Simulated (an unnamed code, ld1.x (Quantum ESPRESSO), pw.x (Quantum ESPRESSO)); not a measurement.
Equation-of-state test of one PAW potential (F (Z = 9))

ld1.x (Quantum ESPRESSO) 7.5 input, shortened:

```
&input
   title='F', zed=9., rel=1, dft='PBE', iswitch=3,
   config='[He] 2s1.75 2p5.25 3d-2'
 /
 &inputp
   pseudotype=3, lpaw=.true., tm=.true., lloc=-2, rcloc=0.70,
   nlcc=.true., new_core_ps=.true.,
   which_augfun='BESSEL', rmatch_augfun=0.65
 /
6
2S  1  0   1.75   0.00  0.60  0.80  0.0
2S  1  0   0.00  -1.00  0.60  0.80  0.0
2P  2  1   5.25   0.00  1.70  2.10  0.0
2P  2  1   0.00  -0.20  1.70  2.10  0.0
3D  3  2  -2.00   0.40  1.50  1.65  0.0
3D  3  2  -2.00   2.25  1.50  1.65  0.0
 &test
   configts(1)='2s1.75 2p5.25'
 /
```

Crystal test: fcc F in pw.x 7.5, no spin, 16³ k-points, Fermi–Dirac smearing 0.01 Ry, cutoffs 60/480 Ry. The lattice is a test structure that the element need not adopt, and mesh and smearing are coarse.

pw.x input:

```
&control
  calculation='scf', prefix='x', pseudo_dir='./', outdir='./tmp', tstress=.true., disk_io='none'
/
&system
  ibrav=0, nat=1, ntyp=1, ecutwfc=60, ecutrho=480, nbnd=11,
  occupations='smearing', smearing='fd', degauss=0.01
/
&electrons
  conv_thr=1e-09, mixing_beta=0.4, electron_maxstep=70
/
ATOMIC_SPECIES
F 1.0 F.UPF
CELL_PARAMETERS angstrom
  0.00000000 1.73375442 1.73375442
  1.73375442 0.00000000 1.73375442
  1.73375442 1.73375442 0.00000000
ATOMIC_POSITIONS crystal
F 0.0000 0.0000 0.0000
K_POINTS automatic
16 16 16 0 0 0
```

```bash
pw.x < F.scf.in > F.scf.out
```

How does the run end?

Failed (cdiaghg: S matrix not positive definite). The atomic test gives a lowest overlap eigenvalue of -0.09 in the p channel. The ghost test of this file was not conclusive. Its overlap operator is not positive definite. Atomic configuration tests: test run stopped at test 1 of 7 (negative rho). The log shows:

```
Message from routine setup:
     using ibrav=0 with symmetry is DISCOURAGED, use correct ibrav instead
     lattice parameter (alat)  =       4.6334  a.u.
     unit-cell volume          =      70.3379 (a.u.)^3
     number of electrons       =         7.00
     number of Kohn-Sham states=           11
     kinetic-energy cutoff     =      60.0000  Ry
     charge density cutoff     =     480.0000  Ry
     scf convergence threshold =      1.0E-09
     Exchange-correlation= SLA  PW   PBX  PBC
     number of k points=   145  Fermi-Dirac smearing, width (Ry)=  0.0100
     iteration #  1     ecut=    60.00 Ry     beta= 0.40
     total energy              =     -59.66264110 Ry
     estimated scf accuracy    <       0.06842405 Ry
     iteration #  2     ecut=    60.00 Ry     beta= 0.40
     Error in routine cdiaghg (44):
     S matrix not positive definite
```
